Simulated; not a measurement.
Two states of NiCl$_{2}$

```xyz
6
Lattice="5.8124 0.0000 0.0000 0.0000 5.8124 0.0000 0.0000 0.0000 3.8208" Properties=species:S:1:pos:R:3 pbc="T T T"
Ni    0.0000    0.0000    0.0000
Ni    2.9062    2.9062    1.9104
Cl    1.7670    1.7670    0.0000
Cl    4.0454    4.0454    0.0000
Cl    4.6732    1.1392    1.9104
Cl    1.1392    4.6732    1.9104
```

Method: PBE, with U_eff = 1.76 eV on Ni d (all-electron-ortho-atomic projectors); PAW, plane waves to 420 eV, 4×4×6 Γ-centred mesh, gaussian occupations (width 0.012 eV), atoms fixed.

State A: Ni1 up, Ni2 down (collinear spin). State B: Ni1 up, Ni2 up (collinear spin).

**Question.** Which state is lower, and how do they differ?

**Answer.** State A is lower by 25.2 meV an atom at zero smearing.

| state | free energy (meV/atom) | largest moment in a small sphere (μB) | net moment (μB/cell) | gap on mesh (eV) | pressure (GPa) | largest force (eV/Å) |
| --- | --- | --- | --- | --- | --- | --- |
| A | 0.0 | 1.54 | 0.00 | 1.34 | -4.8 | 0.17 |
| B | 25.2 | 1.61 | 4.00 | 0.88 | -4.3 | 0.17 |

Origin: a known structure type with other elements, at an estimated volume, so it need not be a known compound. Caveats: gaps of Fe, Co and Ni magnets come out low on these datasets.

Time and hardware: of two timed runs behind this (inputs of 6 atoms), the shorter needed 63 s of wall time and the longer 87 s, on one thread (processor not recorded). The program was a development build.
